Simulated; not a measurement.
**GdMg3 (BiF3 type): zero-pressure volume and bulk modulus with LDA**

One table from this session's results is given with a row withheld; the runs are named, their logs left out.

Method: DFT LDA with U = 6 eV on Gd 4f, scalar-relativistic, plane waves, PAW.

2 further runs of the same task are left out: 1 that didn't finish, 1 set aside as unsound or not needed.

## The system as given

It takes space group Fm-3m (No. 225, cubic). The conventional cell has a = 7.310 Å, b = 7.310 Å, c = 7.310 Å, α = 90.00°, β = 90.00°, γ = 90.00°. Gd (site symmetry m-3m) is surrounded by 8 Mg at 3.17 Å. Around Mg (site symmetry m-3m) lie 8 Mg at 3.17 Å. Mg (site symmetry -43m) is surrounded by 4 Gd at 3.17 Å and 4 Mg at 3.17 Å.

Coordinates:

```cif
data_structure
_symmetry_space_group_name_H-M 'Fm-3m'
_symmetry_Int_Tables_number 225
_cell_length_a 7.3100
_cell_length_b 7.3100
_cell_length_c 7.3100
_cell_angle_alpha 90.000
_cell_angle_beta 90.000
_cell_angle_gamma 90.000
_cell_volume 390.62
loop_
_atom_site_label
_atom_site_type_symbol
_atom_site_symmetry_multiplicity
_atom_site_Wyckoff_symbol
_atom_site_fract_x
_atom_site_fract_y
_atom_site_fract_z
_atom_site_occupancy
Gd1 Gd 4 a 0.00000 0.00000 0.00000 1
Mg1 Mg 4 b 0.50000 0.00000 0.00000 1
Mg2 Mg 8 c 0.25000 0.75000 0.75000 1
```

An earlier run on this cell at PBE+U (U_eff = 6 eV on Gd 4f) gave 0.69 GPa at 24.414 Å³/atom (6×6×6 mesh), metallic, moments in the atoms' spheres Gd 7.17 μB.

Set-up of the first run:

input.yaml

```yaml
crystal:
  lattice:
    - [0.0, 3.6549990924, 3.6549990924]
    - [3.6549990924, 0.0, 3.6549990924]
    - [3.6549990924, 3.6549990924, 0.0]
  atoms:
    - { symbol: Gd, position: [0.0, 0.0, 0.0], spin: 7.89 }
    - { symbol: Mg, position: [0.5, 0.5, 0.5] }
    - { symbol: Mg, position: [0.25, 0.25, 0.25] }
    - { symbol: Mg, position: [0.75, 0.75, 0.75] }
basis:
  ecutwfc: 420
  ecutrho_ratio: 4
kpoints:
  mp_grid: { grid: [6, 6, 6] }
hamiltonian:
  xc: lda
  hubbard: { sites: [{ species: Gd, l: f, u_eff: 6.0 }] }
scf:
  occupations: { method: gaussian, width: 0.05 }
  lower_state_search: "off"
output:
  forces: true
  stress: true
  eigenvalues: true
  populations: true
  hubbard: { sites: [{ species: Gd, l: f }] }
magnetization:
  spin_polarized: true
checkpoint:
  read: start.run
  write: ck
  compress: false
  write_wavefunctions: false
  write_every: 100000
```

start.run holds the state of a PBE+U run on this cell.

Launch:

```bash
$ dft run input.yaml --threads 4 --pin off --max-ram 6144MiB --backend cpu --events-out ev --progress --plain --runs-dir out
```

Among the steps run: At the given cell; Stepping to 24.029 Å³/atom; Stepping to 23.049 Å³/atom; Volume × 0.98 of the new zero; Volume × 1.02 of the new zero; Volume × 0.96 of the new zero; Volume × 1.04 of the new zero.

One table of the session follows, with a row left open; its other results are not shown here.

It belongs to the step «Energy and pressure against volume». 

```
volume (Å³/atom)  energy (meV/atom)  pressure (GPa)
          22.127               4.96            1.89
          22.588               1.09            0.86
          23.049               0.00           -0.06
          23.510                  ?               ?
          23.971               5.08           -1.68
```

Q: Estimate the row for volume (Å³/atom) = 23.510 from the others.

Worked estimate for «energy (meV/atom)». A straight line through the neighbours (23.049, 0.00) and (23.971, 5.08) gives 0.00 + (5.08 − 0.00) × (23.510 − 23.049) / (23.971 − 23.049) = 2.54; a parabola fitted to 3 rows on both sides gives 1.33.

**Answer.** energy (meV/atom): 1.37; pressure (GPa): -0.90. In «energy (meV/atom)» the line misses by +1.17 and the parabola by -0.04.

Limits of these values: Warnings in the runs' records: filled band counts differ across k points.

Wall-clock times with 4 atoms in the input, where recorded: PBE+U single point, 2.3 s; LDA+U single point (7 runs), 2.5 to 4.2 s each. They ran on 4 threads of Arm Neoverse V1. Each time covers all that its run computed. The hosts were shared, and the program was a development build.
